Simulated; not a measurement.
# Photoemission of C(111) with F on 75 % of the top atoms and H on the rest

Wanted: the XPS lines and the band structure of C(111) with F on 75 % of the top atoms and H on the rest.

Calculated with an electronic-structure code; DFT, PBE, plane-wave PAW, default files, scalar-relativistic.

**1. Starting point**

The cell holds 32 atoms: 3 F, 5 H and 24 C. Cell: a = 5.044 Å, b = 5.044 Å, c = 21.024 Å, α = 90.0°, β = 90.0°, γ = 60.0°. It derives from C. How the cell was made: terminated face; group: F; share of top atoms: 0.75; rest: H; oxygen in back bonds: 0; lower face: H. Regions: ad, 4 atoms (3 F and 1 H); L1, 4 atoms (4 C); L2, 4 atoms (4 C); L3, 4 atoms (4 C); mid, 4 atoms (4 C); rest, 12 atoms (8 C and 4 H). Vacuum lies along c.

**2. Relaxing the atoms**

The cut or typed positions aren't at rest, and spectra shift with geometry, so the relaxation comes first. 12 atoms are held to stand for the bulk. A dipole correction cancels the field between unlike faces.

Contents of input.yaml:

```yaml
crystal:
  lattice:
    - [5.044499777, 0.0, 0.0]
    - [2.5222498885, 4.3686649563, 0.0]
    - [0.0, 0.0, 21.0236689229]
  atoms:
    - { symbol: F, position: [0.0, 0.0, 0.667041941] }
    - { symbol: F, position: [0.5, 0.0, 0.667041941] }
    - { symbol: F, position: [0.0, 0.5, 0.667041941] }
    - { symbol: H, position: [0.5, 0.5, 0.654674927] }
    - { symbol: C, position: [0.0, 0.0, 0.606158182] }
    - { symbol: C, position: [0.5, 0.0, 0.606158182] }
    - { symbol: C, position: [0.0, 0.5, 0.606158182] }
    - { symbol: C, position: [0.5, 0.5, 0.606158182] }
    - { symbol: C, position: [0.833333333, 0.333333333, 0.581669016] }
    - { symbol: C, position: [0.333333333, 0.333333333, 0.581669016] }
    - { symbol: C, position: [0.833333333, 0.833333333, 0.581669016] }
    - { symbol: C, position: [0.333333333, 0.833333333, 0.581669016] }
    - { symbol: C, position: [0.833333333, 0.333333333, 0.50820152] }
    - { symbol: C, position: [0.333333333, 0.333333333, 0.50820152] }
    - { symbol: C, position: [0.833333333, 0.833333333, 0.50820152] }
    - { symbol: C, position: [0.333333333, 0.833333333, 0.50820152] }
    - { symbol: C, position: [0.166666667, 0.166666667, 0.483712355] }
    - { symbol: C, position: [0.666666667, 0.166666667, 0.483712355] }
    - { symbol: C, position: [0.166666667, 0.666666667, 0.483712355] }
    - { symbol: C, position: [0.666666667, 0.666666667, 0.483712355] }
    - { symbol: C, position: [0.166666667, 0.166666667, 0.410244859] }
    - { symbol: C, position: [0.666666667, 0.166666667, 0.410244859] }
    - { symbol: C, position: [0.166666667, 0.666666667, 0.410244859] }
    - { symbol: C, position: [0.666666667, 0.666666667, 0.410244859] }
    - { symbol: C, position: [0.0, 0.0, 0.385755694] }
    - { symbol: C, position: [0.5, 0.0, 0.385755694] }
    - { symbol: C, position: [0.0, 0.5, 0.385755694] }
    - { symbol: C, position: [0.5, 0.5, 0.385755694] }
    - { symbol: H, position: [0.0, 0.0, 0.332958059] }
    - { symbol: H, position: [0.5, 0.0, 0.332958059] }
    - { symbol: H, position: [0.0, 0.5, 0.332958059] }
    - { symbol: H, position: [0.5, 0.5, 0.332958059] }
kpoints:
  mp_grid: { grid: [6, 6, 1] }
scf:
  occupations: { method: fermi_dirac, width: 0.02 }
  n_extra_bands: 23
hamiltonian:
  xc: pbe
  pseudopotentials: { kind: paw }
output:
  forces: true
  write_potential: true
  volumetric_format: []
efield:
  axis: 3
  dipole_correction: true
relax:
  f_tol: 0.03
  max_steps: 70
  constraints: [{ sites: [20, 21, 22, 23, 24, 25, 26, 27, 28, 29, 30, 31] }]
```

Command:

```bash
$ dft run input.yaml --threads 4 --pin off --max-ram 11264MiB --backend cpu --events-out ev --progress --plain --runs-dir out
```

Numbers of over 12 decimals in the logs are rounded to 6 here.

The program printed:

```text
scf.n_extra_bands = 23 over 61 filled bands (N_el = 122.0): the run solves 84 bands
Engine: dft, aarch64-unknown-linux-gnu
Pseudopotentials: kind: paw
Pseudopotential: F, paw, valence charge 7, recommended cutoff 420 eV (normal), F.paw
Pseudopotential: H, paw, valence charge 1, recommended cutoff 420 eV (normal), H.paw
Pseudopotential: C, paw, valence charge 4, recommended cutoff 420 eV (normal), C.paw
Functional definition: PBE
  parameter kappa = 0.804
  parameter beta = 0.066725
  exchange = pbe_x(kappa = kappa, mu = beta*pi^2/3)
  correlation = pbe_c(beta = beta)
Crystal: 32 atoms, lattice volume = 463.314 Å³
Basis set: ecut = 420 eV, 9137 PW (Γ), exchange–correlation on 72×72×288 points (8 copies of the dense FFT grid, shifted against one another)
Bands: 84, of which v1, the nominal top of the filled ones, is band 61 counted from 1 (60 counted from 0)
Symmetry: 6 space group operations
Space group: P3m1 (ITA 156), of the structure as read, at distance tolerance 7.7e-5 Å
k-points: 7 of 36 (time reversal used)
Non-local potential: F, projectors of the file, l = 0: 2, l = 1: 2, l = 2: 1
Non-local potential: H, projectors of the file, l = 0: 2, l = 1: 1
Non-local potential: C, projectors of the file, l = 0: 2, l = 1: 2, l = 2: 1
PAW form: soft (Blöchl's): semilocal exchange-correlation on the pseudo side does not see the compensation charge
PAW one-centre angular grid: F, 110 points (default); XC on 64 Gauss nodes
PAW one-centre angular grid: H, 110 points (default); XC on 64 Gauss nodes
PAW one-centre angular grid: C, 110 points (default); XC on 64 Gauss nodes
Initial density: superposition of atomic densities (neutral atoms: chi_scale 0, normalization atom), corrected by the library's trained network
Initial wavefunctions: pseudopotential atomic-orbital guess
Functional: x = pbe(κ = 0.804, μ = 0.219515), c = pbe(β = 0.066725)
SCF iter   1: F=—  HF=-8522.259126 eV  |F-HF|=—  |Δ(HF+E_count)|=         —  Δρ=4.37e-3  dr2=4.71e-1  ethr=1.77e-3  p=0.003 e·Å  D=9.97e-4 V/Å  ΔV_dip=-0.02 eV  dr2_dipole=3.11e-1  V_vac-E_F(+/−)=3.05/3.08 eV  ⟨swp⟩=16.0  Hψ=4857  notcnv=0  defer=33
efield: sawtooth ramp at fractional position 0.9500 (placed from the atoms, in the widest stretch of the axis that holds none; the zero of the levels goes with the place), width 0.1000; the density the first Hamiltonian is built on has a dipole p = 0.003 e·Å; the dipole correction subtracts the counter field D = 9.97e-4 V/Å, which shifts the + side's vacuum level by -0.02 eV against the − side's; the planar-averaged density in the ramp window peaks in size at 1.3e-4 e/Å³
preconditioner: auto → Resta (q_TF=auto, 2.184 Å⁻¹)  ε∞=2.3  [insulator: Δε(μ)=3.550 eV  Ē_g=16.419 eV  σ=0.020 eV  W_gap=1.00  n_scr=80 (ndim 8)  ℏωp=19.1 eV  f_vac=0.567  D(μ)=0.00/eV (n_scr^D=0)  ε∞_Penn≈2.3  vacuum switching on, ρ_ref=2.0e-2 e/Å³]
SCF iter   2: F=—  HF=-8522.132330 eV  |F-HF|=—  |Δ(HF+E_count)|=   1.27e-1  Δρ=3.52e-3  dr2=5.65e-2  ethr=3.86e-4  p=-0.302 e·Å  D=-1.18e-1 V/Å  ΔV_dip=2.48 eV  dr2_dipole=4.59e-3  V_vac-E_F(+/−)=4.77/2.29 eV  ⟨swp⟩=3.9  Hψ=1021  notcnv=0  defer=119
SCF iter   3: F=—  HF=-8522.125609 eV  |F-HF|=—  |Δ(HF+E_count)|=   6.72e-3  Δρ=1.55e-3  dr2=6.62e-3  ethr=4.63e-5  p=-0.284 e·Å  D=-1.11e-1 V/Å  ΔV_dip=2.33 eV  dr2_dipole=4.50e-4  V_vac-E_F(+/−)=4.65/2.32 eV  ⟨swp⟩=3.9  Hψ=860  notcnv=0  defer=119
SCF iter   4: F=—  HF=-8522.127983 eV  |F-HF|=—  |Δ(HF+E_count)|=   2.37e-3  Δρ=3.10e-4  dr2=4.61e-4  ethr=5.43e-6  p=-0.323 e·Å  D=-1.26e-1 V/Å  ΔV_dip=2.65 eV  dr2_dipole=7.45e-5  V_vac-E_F(+/−)=4.81/2.16 eV  ⟨swp⟩=3.9  Hψ=1032  notcnv=0  defer=121
SCF iter   5: F=—  HF=-8522.127947 eV  |F-HF|=—  |Δ(HF+E_count)|=   3.60e-5  Δρ=1.44e-4  dr2=5.91e-5  ethr=3.78e-7  p=-0.328 e·Å  D=-1.28e-1 V/Å  ΔV_dip=2.70 eV  dr2_dipole=2.88e-6  V_vac-E_F(+/−)=4.83/2.14 eV  ⟨swp⟩=3.9  Hψ=999  notcnv=0  defer=121
SCF iter   6: F=-8522.127949 eV  HF=-8522.127947 eV  |F-HF|=2.02e-6  |Δ(HF+E_count)|=   5.05e-7  Δρ=2.88e-5  dr2=3.20e-6  ethr=1.84e-8  p=-0.330 e·Å  D=-1.29e-1 V/Å  ΔV_dip=2.71 eV  dr2_dipole=1.31e-8  V_vac-E_F(+/−)=4.84/2.14 eV  ⟨swp⟩=13.0  Hψ=6103  notcnv=0
SCF 1 converged in 6 iterations: F = -8522.127949 eV  dr2 = 3.20e-6
  greatest PAW one-centre occupation: 0.935 electrons in one spin orbital (limit 2), on the F atom at site 2 (counted from 0), in its partial waves of l = 0
relax step   1: F+E_penalty+E_count = -8522.12794892 eV  Δ(F+E_penalty+E_count) = +0.000e0 eV  max|allowed force component| = 4.846e0 eV/Å  Δτ_max = 0.0000 Å  (6 SCF iters, dr2 threshold 2.25e-5 eV, accepted)
Initial density: handed on by an earlier stage of this run
Initial wavefunctions: those handed on with the density
iter 1 solved again at ethr=1.44e-4 eV; its pass at ethr=3.10e-3 eV (dr2=1.75e-1 eV) is discarded
SCF iter   1: F=—  HF=-8522.798110 eV  |F-HF|=—  |Δ(HF+E_count)|=         —  Δρ=1.18e-2  dr2=1.74e-1  ethr=1.44e-4  p=-0.330 e·Å  D=-1.29e-1 V/Å  ΔV_dip=2.71 eV  dr2_dipole=9.45e-3  V_vac-E_F(+/−)=4.84/2.14 eV  ⟨swp⟩=2.0  Hψ=2086  notcnv=0  defer=127
efield: sawtooth ramp at fractional position 0.9500 (handed on by an earlier solve), width 0.1000; the density the first Hamiltonian is built on has a dipole p = -0.330 e·Å; the dipole correction subtracts the counter field D = -1.29e-1 V/Å, which shifts the + side's vacuum level by +2.71 eV against the − side's; the planar-averaged density in the ramp window peaks in size at 5.5e-6 e/Å³
preconditioner: auto → Resta (q_TF=auto, 2.184 Å⁻¹)  ε∞=2.4  [insulator: Δε(μ)=2.707 eV  Ē_g=16.001 eV  σ=0.020 eV  W_gap=1.00  n_scr=80 (ndim 8)  ℏωp=19.1 eV  f_vac=0.567  D(μ)=0.00/eV (n_scr^D=0)  ε∞_Penn≈2.4  vacuum switching on, ρ_ref=1.9e-2 e/Å³]
SCF iter   2: F=—  HF=-8522.754966 eV  |F-HF|=—  |Δ(HF+E_count)|=   4.31e-2  Δρ=5.06e-3  dr2=2.31e-2  ethr=1.43e-4  p=-0.378 e·Å  D=-1.48e-1 V/Å  ΔV_dip=3.10 eV  dr2_dipole=3.93e-4  V_vac-E_F(+/−)=5.21/2.11 eV  ⟨swp⟩=3.3  Hψ=939  notcnv=0  defer=127
SCF iter   3: F=—  HF=-8522.753983 eV  |F-HF|=—  |Δ(HF+E_count)|=   9.83e-4  Δρ=8.62e-4  dr2=8.65e-4  ethr=1.89e-5  p=-0.390 e·Å  D=-1.52e-1 V/Å  ΔV_dip=3.20 eV  dr2_dipole=1.47e-5  V_vac-E_F(+/−)=5.33/2.12 eV  ⟨swp⟩=3.1  Hψ=1067  notcnv=0  defer=127
SCF iter   4: F=—  HF=-8522.754128 eV  |F-HF|=—  |Δ(HF+E_count)|=   1.44e-4  Δρ=3.12e-4  dr2=1.42e-4  ethr=7.09e-7  p=-0.392 e·Å  D=-1.53e-1 V/Å  ΔV_dip=3.22 eV  dr2_dipole=2.10e-6  V_vac-E_F(+/−)=5.33/2.12 eV  ⟨swp⟩=3.6  Hψ=1230  notcnv=0  defer=127
[...]
SCF iter   2: F=—  HF=-8522.906683 eV  |F-HF|=—  |Δ(HF+E_count)|=   6.16e-5  Δρ=2.63e-4  dr2=5.84e-5  ethr=3.40e-7  p=-0.449 e·Å  D=-1.75e-1 V/Å  ΔV_dip=3.69 eV  dr2_dipole=3.62e-9  V_vac-E_F(+/−)=5.83/2.15 eV  ⟨swp⟩=2.0  Hψ=1104  notcnv=0  defer=124
SCF iter   3: F=—  HF=-8522.906796 eV  |F-HF|=—  |Δ(HF+E_count)|=   1.14e-4  Δρ=7.82e-5  dr2=8.01e-6  ethr=4.78e-8  p=-0.449 e·Å  D=-1.75e-1 V/Å  ΔV_dip=3.69 eV  dr2_dipole=2.59e-7  V_vac-E_F(+/−)=5.83/2.15 eV  ⟨swp⟩=2.0  Hψ=900  notcnv=0  defer=124
SCF iter   4: F=—  HF=-8522.906798 eV  |F-HF|=—  |Δ(HF+E_count)|=   1.53e-6  Δρ=2.15e-5  dr2=9.84e-7  ethr=6.56e-9  p=-0.449 e·Å  D=-1.75e-1 V/Å  ΔV_dip=3.68 eV  dr2_dipole=8.07e-8  V_vac-E_F(+/−)=5.83/2.15 eV  ⟨swp⟩=2.0  Hψ=891  notcnv=0  defer=124
SCF iter   5: F=-8522.906798 eV  HF=-8522.906798 eV  |F-HF|=6.17e-8  |Δ(HF+E_count)|=   2.86e-9  Δρ=5.21e-6  dr2=9.26e-8  ethr=8.20e-11  p=-0.449 e·Å  D=-1.75e-1 V/Å  ΔV_dip=3.68 eV  dr2_dipole=1.00e-8  V_vac-E_F(+/−)=5.83/2.15 eV  ⟨swp⟩=9.7  Hψ=4893  notcnv=0
SCF 5 converged in 5 iterations: F = -8522.906798 eV  dr2 = 9.26e-8
relax step   5: F+E_penalty+E_count = -8522.90679784 eV  Δ(F+E_penalty+E_count) = -2.074e-4 eV  max|allowed force component| = 1.142e-2 eV/Å  Δτ_max = 0.0024 Å  (5 SCF iters, accepted)
NSCF: frozen V_eff on 7 k-points
the band table was solved once a step of the walk had ended and its energy, with any forces and stress, was formed, with the checks that follow a solve (4757 applications of the Hamiltonian). They found nothing against the state; the energy, forces and stress were not computed again (output.eigenvalues in the input reference)
WARN: The output density's exchange-correlation potential varies sharply where the density is thin. Do not read a vacuum level from v_tot or v_xc, or from such a field of the output density. On a cell that repeats whose density bears no net charge and no dipole along the vacuum's axis use v_es (v_loc + v_h of the components); under efield.dipole_correction with no amplitude use v_es + v_field, which holds any externa [...]
SCF converged after 5 iterations
Free energy (F): -8522.906798 eV
Harris-Foulkes:  -8522.906798 eV  (|F-HF|=6.17e-8)
Internal energy: -8522.906798 eV  (E = F + TS)
E sigma→0 (E₀):  -8522.906798 eV
Fermi energy:    2.152736 eV
Dipole field:    D = -0.175151 V/Å  (p = -0.448463 e·Å, saw-weighted, corrected)
Work function:   Φ+ = 5.8321 eV   Φ− = 2.1499 eV
Levels:          The Fermi level and band energies are counted from a zero that moves with the ramp; work functions are not
--- Per-component energies (eV) ---
  E_band       = -977.593342
  E_kinetic    = 2894.381792
  E_local      = -89528.083302  (includes V_loc(G=0)·N_el)
  E_nonlocal   = 868.705417
  E_hartree    = 43474.279027
  E_xc         = -1449.246606
  E_vxc        = -1810.451533  (∫ρ·V_xc dr)
  E_paw        = -2985.064952  (= ΣΔE_a)
  E_vpaw       = -360.760255  (= ΣTr[D̂ρ^β])
  E_aug_tail   = -0.000382  (compensation charges beyond the density's cutoff)
  E_efield     = 0.039274  (sawtooth field / dipole correction)
  E_vefield    = 10.057509  (∫n·V_field dr)
  E_ewald      = 38202.082934
  E_smearing   = -0.000000  (= −TS)
  E_closure    = 0.000000  (closes the sum)
  Σ components = -8522.906798   (vs F -8522.906798, Δ=0.00e0)
--- Forces (eV/Å), atoms counted from 1 ---
  atom   1  F     -0.00021091    -0.00012177    -0.00008190
  atom   2  F      0.00021091    -0.00012177    -0.00008190
  atom   3  F      0.00000000     0.00024354    -0.00008190
  atom   4  H     -0.00000000     0.00000000    -0.00376360
  atom   5  C     -0.00536806    -0.00309925    -0.00774403
  atom   6  C      0.00536806    -0.00309925    -0.00774403
  atom   7  C      0.00000000     0.00619850    -0.00774403
  atom   8  C      0.00000000    -0.00000000     0.00591161
  atom   9  C     -0.00006171     0.00003563     0.00044967
  atom  10  C      0.00006171     0.00003563     0.00044967
  atom  11  C     -0.00000000     0.00000000     0.00328542
  atom  12  C     -0.00000000    -0.00007126     0.00044967
  atom  13  C     -0.00015719     0.00009075    -0.00384626
  atom  14  C      0.00015719     0.00009075    -0.00384626
  atom  15  C     -0.00000000    -0.00000000    -0.00239954
  atom  16  C      0.00000000    -0.00018151    -0.00384626
  atom  17  C      0.00000000     0.00000000     0.00664772
  atom  18  C      0.00000000    -0.00250449     0.01142167
  atom  19  C     -0.00216895     0.00125224     0.01142167
  atom  20  C      0.00216895     0.00125224     0.01142167
  atom  21  C     -0.00000000    -0.00000000    -0.90282637
  atom  22  C     -0.00000000     0.00254161    -0.88407957
  atom  23  C      0.00220110    -0.00127080    -0.88407957
  atom  24  C     -0.00220110    -0.00127080    -0.88407957
  atom  25  C      0.00132440     0.00076464     0.76989332
  atom  26  C     -0.00132440     0.00076464     0.76989332
  atom  27  C      0.00000000    -0.00152929     0.76989332
  atom  28  C      0.00000000     0.00000000     0.77137744
  atom  29  H     -0.00077591    -0.00044797     0.11571542
  atom  30  H      0.00077591    -0.00044797     0.11571542
  atom  31  H      0.00000000     0.00089594     0.11571542
  atom  32  H      0.00000000    -0.00000000     0.11572793
  max |Σ_I F_I| component: 8.54e-4 eV/Å
--- Band table (eV; the first three rows and the last of 7) ---
  k-point 0: bands = [... 57 lower, -0.1355, -0.1355, 0.7885, 0.7885, 3.5031, 5.2636, 5.9971, 6.1068, ... 19 higher]
  k-point 1: bands = [... 57 lower, -0.7518, -0.3975, 0.1328, 0.5511, 3.6723, 5.4699, 5.8873, 6.2902, ... 19 higher]
  k-point 2: bands = [... 57 lower, -1.2997, -0.9528, -0.9133, -0.0184, 4.1609, 5.6236, 6.0335, 6.2461, ... 19 higher]
  k-point 6: bands = [... 57 lower, -1.7892, -1.3653, -1.1799, -0.7933, 5.4483, 5.4506, 5.4506, 6.9913, ... 19 higher]
--- Relaxed structure (5 steps of the walk, 5 accepted, 0 SCFs on fresh bases) ---
  F+E_penalty+E_count = -8522.90679784 eV   max|allowed force component| = 1.142e-2 eV/Å
  atoms:
    - { symbol: F, position: [-0.000112093, -0.000112093, 0.671556] }
    - { symbol: F, position: [0.500224, -0.000112093, 0.671556] }
    - { symbol: F, position: [-0.000112093, 0.500224, 0.671556] }
    - { symbol: H, position: [0.5, 0.5, 0.658423] }
    - { symbol: C, position: [0.000293514, 0.000293514, 0.605725] }
    - { symbol: C, position: [0.499413, 0.000293514, 0.605725] }
    - { symbol: C, position: [0.000293514, 0.499413, 0.605725] }
    - { symbol: C, position: [0.5, 0.5, 0.606274] }
    - { symbol: C, position: [0.832064, 0.333968, 0.582168] }
    - { symbol: C, position: [0.333968, 0.333968, 0.582168] }
    - { symbol: C, position: [0.833333, 0.833333, 0.582081] }
    - { symbol: C, position: [0.333968, 0.832064, 0.582168] }
    - { symbol: C, position: [0.833700, 0.333150, 0.508310] }
    - { symbol: C, position: [0.333150, 0.333150, 0.508310] }
    - { symbol: C, position: [0.833333, 0.833333, 0.508204] }
    - { symbol: C, position: [0.333150, 0.833700, 0.508310] }
    - { symbol: C, position: [0.166667, 0.166667, 0.483720] }
    - { symbol: C, position: [0.666596, 0.166807, 0.483789] }
    - { symbol: C, position: [0.166807, 0.666596, 0.483789] }
    - { symbol: C, position: [0.666596, 0.666596, 0.483789] }
    - { symbol: C, position: [0.166667, 0.166667, 0.410245] }
    - { symbol: C, position: [0.666667, 0.166667, 0.410245] }
    - { symbol: C, position: [0.166667, 0.666667, 0.410245] }
    - { symbol: C, position: [0.666667, 0.666667, 0.410245] }
    - { symbol: C, position: [0.0, 0.0, 0.385756] }
    - { symbol: C, position: [0.5, 0.0, 0.385756] }
    - { symbol: C, position: [0.0, 0.5, 0.385756] }
    - { symbol: C, position: [0.5, 0.5, 0.385756] }
    - { symbol: H, position: [0.0, 0.0, 0.332958] }
    - { symbol: H, position: [0.5, 0.0, 0.332958] }
    - { symbol: H, position: [0.0, 0.5, 0.332958] }
    - { symbol: H, position: [0.5, 0.5, 0.332958] }
```

The job ended after 34 s (4 threads of Arm Neoverse V1, shared host; peak memory 1.1 GiB).

Relaxation path:

```csv
step,energy less that of the first step (eV),largest force component (eV/Å)
1,0.0000,4.8456
2,-0.6262,2.1355
3,-0.7690,0.5060
4,-0.7786,0.0589
5,-0.7788,0.0114
```

Forces are held to the 6 operations that the run works with; a distortion that breaks them can't arise in this run.

The atoms that moved most (Å):

```csv
atom,dx,dy,dz,length
F1,-0.001,0.000,0.095,0.095
F2,0.001,0.000,0.095,0.095
F3,0.000,0.001,0.095,0.095
H4,0.000,0.000,0.079,0.079
C10,0.005,0.003,0.010,0.012
C9,-0.005,0.003,0.010,0.012
C12,0.000,-0.006,0.010,0.012
C5,0.002,0.001,-0.009,0.009
```

Numbers from this step:

```yaml
free_energy: -8522.9068 eV
fermi_energy: 2.153 eV
symmetry_operations: 6
gap_on_the_k_mesh: 2.715 eV
ionisation_potential_upper_face: 7.197 eV
upper_vacuum_level_less_the_lowest_empty_level_kohn_sham_affinity: 4.483 eV
ionisation_potential_lower_face: 3.513 eV
```

The relaxation ends 24 meV an atom lower, with a largest force component of 0.011 eV/Å on the free atoms.

[end of part 1 of 4]

[Logs are printed without paths, hosts, clocks, repeated set-up lines and the standing remarks that a program may print on its own settings, such as how far it seeks lower states.]

[Hosts, paths, dates, database ids (printed as entryN), source tags and the programs' standing remarks are cut or masked in the printed files.]

[Maps of the electrostatic potential energy from the program leave out the sawtooth potential of an applied field or a dipole correction, so their vacuum need not be flat; work functions include it.]
